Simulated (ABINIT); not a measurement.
# TePd (P-6m2) in ABINIT: reference runs

Reference runs on TePd: the cell as given and a disturbed copy.

Program: ABINIT 10.8.3 (patched build). These are calculated values, not measurements. Logs are shortened: lines on timing, memory, paths and dates and some standing lists are left out, and cuts for length are marked. The log counts tension as positive stress, the text compression.

### Step 1. The crystal as given

The structure is hexagonal, space group P-6m2 (No. 187). Conventional cell: a = 4.035 Å, b = 4.035 Å, c = 3.938 Å, α = 90.00°, β = 90.00°, γ = 120.00°. Pd (site symmetry -6m2) has 6 Te at 3.05 Å as nearest neighbours. Around Te (site symmetry -6m2) lie 6 Pd at 3.05 Å.

Measurements of this composition are mostly on another form, of space group No. 194.

### Step 2. Single point, PBE

Contents of run.abi:

```
# Pseudopotentials
pp_dirpath "./"
pseudos "Pd.GGA_PBE-JTH.xml, Te.GGA_PBE-JTH.xml"

# Structure
structure "poscar:POSCAR"
natom 2

# Plane-wave basis
ecut 22.0
pawecutdg 44.0
pawxcdev 0

# k points
kptopt 1
ngkpt 8 8 7
nshiftk 1
shiftk 0.0 0.0 0.0

# Exchange and correlation
ixc 11

# Bands and occupations
nband 16
occopt 3
tsmear 0.05 eV

# SCF cycle
nstep 100
tolvrs 1.0e-9

# Output
iomode 3
prtwf 0
prtden 0
prteig 0
prtebands 0
```

Contents of POSCAR:

```
TePd
1.0
    4.0347723400      0.0000000000      0.0000000000
   -2.0173861700      3.4942153400      0.0000000000
    0.0000000000      0.0000000000      3.9377379000
Pd Te
1 1
Direct
    0.0000000000      0.0000000000      0.0000000000  Pd
    0.6666666667      0.3333333333      0.5000000000  Te
```

Potentials or basis: JTH PAW PBE v2.0.

Started as:

```console
$ abinit run.abi > log 2>&1
```

run.abo:

```text
.Version 10.8.3 of ABINIT
 Symmetries : space group P-6 m 2 (#187); Bravais hP (primitive hexag.)
================================================================================
 Values of the parameters that define the memory need of the present run
     intxc =       0    ionmov =       0      iscf =      17    lmnmax =      18
     lnmax =       6     mgfft =      36  mpssoang =       3    mqgrid =    3001
     natom =       2  nloc_mem =       2    nspden =       1   nspinor =       1
    nsppol =       1      nsym =      12    n1xccc =       1    ntypat =       2
    occopt =       3   xclevel =       2
       mpw =        1863          nfft =       41472          nkpt =          40
 PAW method is used; the additional fine FFT grid is defined by:
   mgfftf=        48    nfftf =    110592
================================================================================
================================================================================

--------------------------------------------------------------------------------
------------- Echo of variables that govern the present computation ------------
--------------------------------------------------------------------------------
 -outvars: echo values of preprocessed input variables --------
            acell      1.0000000000E+00  1.0000000000E+00  1.0000000000E+00 Bohr
              amu      1.06420000E+02  1.27600000E+02
             ecut      2.20000000E+01 Hartree
              ixc          11
         kptrlatt        8    0    0      0    8    0      0    0    7
          kptrlen      5.20887233E+01
            natom           2
            nband          16
            ngfft          36      36      32
          ngfftdg          48      48      48
             nkpt          40
            nstep         100
             nsym          12
           ntypat           2
           occopt           3
        pawecutdg      4.40000000E+01 Hartree
         pawxcdev           0
           prtden           0
        prtebands           0
           prteig           0
            prtwf           0
            rprim      7.6246147030E+00  0.0000000000E+00  0.0000000000E+00
                      -3.8123073515E+00  6.6031100175E+00  0.0000000000E+00
                       0.0000000000E+00  0.0000000000E+00  7.4412461866E+00
          spgroup         187
           tolvrs      1.00000000E-09
           tsmear      1.83746611E-03 Hartree
            typat      1  2
           useylm           1
           xangst      0.0000000000E+00  0.0000000000E+00  0.0000000000E+00
                       2.0173861700E+00  1.1647384467E+00  1.9688689500E+00
            xcart      0.0000000000E+00  0.0000000000E+00  0.0000000000E+00
                       3.8123073515E+00  2.2010366725E+00  3.7206230933E+00
             xred      0.0000000000E+00  0.0000000000E+00  0.0000000000E+00
                       6.6666666667E-01  3.3333333333E-01  5.0000000000E-01
            znucl       46.00000   52.00000

================================================================================

 chkinp: Checking input parameters for consistency.

[... 141 lines left out ...]

 cartesian forces (hartree/bohr) at end:
    1     -0.00000000000000    -0.00000000000000    -0.00000000000000
    2     -0.00000000000000    -0.00000000000000    -0.00000000000000
 frms,max,avg= 0.0000000E+00 0.0000000E+00   0.000E+00  0.000E+00  0.000E+00 h/b

 cartesian forces (eV/Angstrom) at end:
    1     -0.00000000000000    -0.00000000000000    -0.00000000000000
    2     -0.00000000000000    -0.00000000000000    -0.00000000000000
 frms,max,avg= 0.0000000E+00 0.0000000E+00   0.000E+00  0.000E+00  0.000E+00 e/A
 length scales=  1.000000000000  1.000000000000  1.000000000000 bohr
              =  0.529177210544  0.529177210544  0.529177210544 angstroms
 Fermi (or HOMO) energy (hartree) =  -0.06870   Average Vxc (hartree)=  -0.35643
 Eigenvalues (hartree) for nkpt=  40  k points:
 kpt#   1, nband= 16, wtk=  0.00223, kpt=  0.0000  0.0000  0.0000 (reduced coord)
  -3.14544   -1.88987   -1.88530   -1.88530   -0.50575   -0.16374   -0.16374   -0.16024
  -0.13683   -0.13683   -0.10815   -0.04108   -0.04108   -0.00932    0.16130    0.18315
      occupation numbers for kpt#   1
   2.00000    2.00000    2.00000    2.00000    2.00000    2.00000    2.00000    2.00000
   2.00000    2.00000    2.00000    0.00000    0.00000    0.00000    0.00000    0.00000
 prteigrs : prtvol=0 or 1, do not print more k-points.

--- !EnergyTerms
iteration_state     : {dtset: 1, }
comment             : Components of total free energy in Hartree
kinetic             :  1.56556785376714E+01
hartree             :  3.34584703992220E+01
xc                  : -8.18665805982886E+00
Ewald energy        : -8.20216864155357E+01
psp_core            :  9.97446943743567E+00
local_psp           : -9.48850662746533E+01
PAW spherical_terms : -1.11270708342538E+01
internal            : -1.37131863209943E+02
'-kT*entropy'       : -5.72263571470369E-04
total_energy        : -1.37132435473514E+02
total_energy_eV     : -3.73156366852186E+03
...

--- !EnergyTermsDC
iteration_state     : {dtset: 1, }
comment             : '"Double-counting" decomposition of free energy'
band_energy         : -2.06781341338711E+01
Ewald energy        : -8.20216864155357E+01
psp_core            :  9.97446943743567E+00
xc_dc               : -3.39149938985027E+01
PAW spherical_terms : -1.04915258255552E+01
internal            : -1.37131870836029E+02
'-kT*entropy'       : -5.72263571470369E-04
total_energy_dc     : -1.37132443099600E+02
total_energy_dc_eV  : -3.73156387603824E+03
...

--- !EnergyTermsWithPAWCore
iteration_state     : {dtset: 1, }
comment             : 'Components of total free energy, including PAW core contributions'
Total energy        : -1.18406156743127E+04
Total energy DC     : -1.18406156819388E+04
Total energy (eV)   : -3.22199566503940E+05
Total energy DC (eV): -3.22199566711456E+05
...

 Cartesian components of stress tensor (hartree/bohr^3)
  sigma(1 1)=  3.16049199E-04  sigma(3 2)=  0.00000000E+00
  sigma(2 2)=  3.16049275E-04  sigma(3 1)=  0.00000000E+00
  sigma(3 3)=  4.78136321E-04  sigma(2 1)=  0.00000000E+00

-Cartesian components of stress tensor (GPa)         [Pressure= -1.0888E+01 GPa]
- sigma(1 1)=  9.29848847E+00  sigma(3 2)=  0.00000000E+00
- sigma(2 2)=  9.29849070E+00  sigma(3 1)=  0.00000000E+00
- sigma(3 3)=  1.40672562E+01  sigma(2 1)=  0.00000000E+00

== END DATASET(S) ==============================================================
================================================================================

 -outvars: echo values of variables after computation  --------
            acell      1.0000000000E+00  1.0000000000E+00  1.0000000000E+00 Bohr
           etotal     -1.3713244310E+02
            fcart     -0.0000000000E+00 -0.0000000000E+00 -0.0000000000E+00
                      -0.0000000000E+00 -0.0000000000E+00 -0.0000000000E+00
            rprim      7.6246147030E+00  0.0000000000E+00  0.0000000000E+00
                      -3.8123073515E+00  6.6031100175E+00  0.0000000000E+00
                       0.0000000000E+00  0.0000000000E+00  7.4412461866E+00
           strten      3.1604919919E-04  3.1604927516E-04  4.7813632082E-04
                       0.0000000000E+00  0.0000000000E+00  0.0000000000E+00
           xangst      0.0000000000E+00  0.0000000000E+00  0.0000000000E+00
                       2.0173861700E+00  1.1647384467E+00  1.9688689500E+00
             xred      0.0000000000E+00  0.0000000000E+00  0.0000000000E+00
                       6.6666666667E-01  3.3333333333E-01  5.0000000000E-01
 Calculation completed.
```

Wall time 76 s (1 thread of Arm Neoverse V1, shared host); peak memory 0.15 GiB.

What came out:

```yaml
Free_energy: -3731.5639 eV
Pressure: -10.9 GPa
Band_gap_on_the_k_mesh: none (metal or under the smearing width)
Valence_electrons_inside_the_program's_atomic_spheres: Pd 16.65; Te 2.97
```

The run has no spin-orbit coupling, so splittings on Te are missing.

### Step 3. Single point, PBE (atoms moved at random, drawn with an rms of 0.05 Å)

run.abi, as its differences from that of step 2:

```diff
@@ -5,4 +5,17 @@
 # Structure
-structure "poscar:POSCAR"
+acell 4.03477234 4.0347723357 3.9377379 Angstrom
+rprim
+     1.0000000000     0.0000000000     0.0000000000
+    -0.5000000005     0.8660254035     0.0000000000
+     0.0000000000     0.0000000000     1.0000000000
+ntypat 2
+znucl 46 52
 natom 2
+typat 1 2
+xred
+     0.0083410000     0.0032350000    -0.0134340000
+     0.6516290000     0.3294690000     0.5053500000
+chkprim 0
+chksymtnons 0
+tolsym 1.0e-6
 
@@ -25,3 +38,3 @@
 occopt 3
-tsmear 0.05 eV
+tsmear 0.00183747
```

Potentials or basis: JTH PAW PBE v2.0.

Started as:

```console
$ abinit run.abi > log 2>&1
```

run.abo:

```text
.Version 10.8.3 of ABINIT
 Symmetries : space group P1 (#  1); Bravais aP (primitive triclinic)
================================================================================
 Values of the parameters that define the memory need of the present run
     intxc =       0    ionmov =       0      iscf =      17    lmnmax =      18
     lnmax =       6     mgfft =      36  mpssoang =       3    mqgrid =    3001
     natom =       2  nloc_mem =       2    nspden =       1   nspinor =       1
    nsppol =       1      nsym =       1    n1xccc =       1    ntypat =       2
    occopt =       3   xclevel =       2
       mpw =        1863          nfft =       41472          nkpt =         226
 PAW method is used; the additional fine FFT grid is defined by:
   mgfftf=        48    nfftf =    110592
================================================================================
================================================================================

--------------------------------------------------------------------------------
------------- Echo of variables that govern the present computation ------------
--------------------------------------------------------------------------------
 -outvars: echo values of preprocessed input variables --------
            acell      7.6246147030E+00  7.6246146949E+00  7.4412461866E+00 Bohr
              amu      1.06420000E+02  1.27600000E+02
          chkprim           0
      chksymtnons           0
             ecut      2.20000000E+01 Hartree
                       outvar_i_n : Printing only first  50 k-points.
              ixc          11
                       outvar_i_n : Printing only first  50 k-points.
         kptrlatt        8    0    0      0    8    0      0    0    7
          kptrlen      5.20887233E+01
            natom           2
            nband          16
            ngfft          36      36      32
          ngfftdg          48      48      48
             nkpt         226
            nstep         100
             nsym           1
           ntypat           2
                       prtocc : prtvol=0, do not print more k-points.
           occopt           3
        pawecutdg      4.40000000E+01 Hartree
         pawxcdev           0
           prtden           0
        prtebands           0
           prteig           0
            prtwf           0
            rprim      1.0000000000E+00  0.0000000000E+00  0.0000000000E+00
                      -5.0000000050E-01  8.6602540350E-01  0.0000000000E+00
[... 174 lines left out ...]
 kpt#   1, nband= 16, wtk=  0.00223, kpt=  0.0000  0.0000  0.0000 (reduced coord)
  -3.14567   -1.89010   -1.88661   -1.88446   -0.50583   -0.16493   -0.16351   -0.16129
  -0.13940   -0.13530   -0.10655   -0.04436   -0.03765   -0.00896    0.16016    0.17907
      occupation numbers for kpt#   1
   2.00000    2.00000    2.00000    2.00000    2.00000    2.00000    2.00000    2.00000
   2.00000    2.00000    2.00000    0.00000    0.00000    0.00000    0.00000    0.00000
 prteigrs : prtvol=0 or 1, do not print more k-points.

--- !EnergyTerms
iteration_state     : {dtset: 1, }
comment             : Components of total free energy in Hartree
kinetic             :  1.56548484534093E+01
hartree             :  3.34831297004108E+01
xc                  : -8.18802242359794E+00
Ewald energy        : -8.19921602484956E+01
psp_core            :  9.97446943727801E+00
local_psp           : -9.49394582021274E+01
PAW spherical_terms : -1.11249019242210E+01
internal            : -1.37132095207344E+02
'-kT*entropy'       : -5.44138887350828E-04
total_energy        : -1.37132639346231E+02
total_energy_eV     : -3.73156921618111E+03
...

--- !EnergyTermsDC
iteration_state     : {dtset: 1, }
comment             : '"Double-counting" decomposition of free energy'
band_energy         : -2.06832487576870E+01
Ewald energy        : -8.19921602484956E+01
psp_core            :  9.97446943727801E+00
xc_dc               : -3.39392046117306E+01
PAW spherical_terms : -1.04919749566101E+01
internal            : -1.37132119137245E+02
'-kT*entropy'       : -5.44138887350828E-04
total_energy_dc     : -1.37132663276133E+02
total_energy_dc_eV  : -3.73156986734690E+03
...

--- !EnergyTermsWithPAWCore
iteration_state     : {dtset: 1, }
comment             : 'Components of total free energy, including PAW core contributions'
Total energy        : -1.18406158781854E+04
Total energy DC     : -1.18406159021153E+04
Total energy (eV)   : -3.22199572051599E+05
Total energy DC (eV): -3.22199572702765E+05
...

 Cartesian components of stress tensor (hartree/bohr^3)
  sigma(1 1)=  3.15592351E-04  sigma(3 2)=  1.91543490E-06
  sigma(2 2)=  3.06797050E-04  sigma(3 1)=  4.99441559E-06
  sigma(3 3)=  4.71509432E-04  sigma(2 1)=  1.72811371E-05

-Cartesian components of stress tensor (GPa)         [Pressure= -1.0728E+01 GPa]
- sigma(1 1)=  9.28504753E+00  sigma(3 2)=  5.63540403E-02
- sigma(2 2)=  9.02628083E+00  sigma(3 1)=  1.46940780E-01
- sigma(3 3)=  1.38722864E+01  sigma(2 1)=  5.08428608E-01

== END DATASET(S) ==============================================================
================================================================================

 -outvars: echo values of variables after computation  --------
            acell      7.6246147030E+00  7.6246146949E+00  7.4412461866E+00 Bohr
           etotal     -1.3713266328E+02
            fcart      8.1683854904E-04  2.9875723501E-04 -1.9756485342E-03
                      -8.1683854904E-04 -2.9875723501E-04  1.9756485342E-03
            rprim      1.0000000000E+00  0.0000000000E+00  0.0000000000E+00
                      -5.0000000050E-01  8.6602540350E-01  0.0000000000E+00
                       0.0000000000E+00  0.0000000000E+00  1.0000000000E+00
           strten      3.1559235111E-04  3.0679704960E-04  4.7150943186E-04
                       1.9154348987E-06  4.9944155946E-06  1.7281137124E-05
           xangst      2.7127791828E-02  1.1303786625E-02 -5.2899570949E-02
                       1.9645084611E+00  1.1512356339E+00  1.9899358478E+00
             xred      8.3410000000E-03  3.2350000000E-03 -1.3434000000E-02
                       6.5162900000E-01  3.2946900000E-01  5.0535000000E-01
 Calculation completed.
```

It took 6.5 min on 1 thread of Arm Neoverse V1, shared host; peak memory 0.33 GiB.

What came out:

```
Free energy                                           : -3731.5699 eV
Pressure                                              : -10.7 GPa
Largest force                                         : 0.111 eV/Å
Band gap on the k mesh                                : none (metal or under the smearing width)
Valence electrons inside the program's atomic spheres : Pd 16.65; Te 2.97
```

Forces in eV/Å, atoms in the order of the input:
```
Pd   0.042  0.015 -0.102
Te  -0.042 -0.015  0.102
```

Stress tensor (GPa, compression positive):
```
 -9.29  -0.51  -0.15
 -0.51  -9.03  -0.06
 -0.15  -0.06 -13.87
```

The run has no spin-orbit coupling, so splittings on Te are missing.
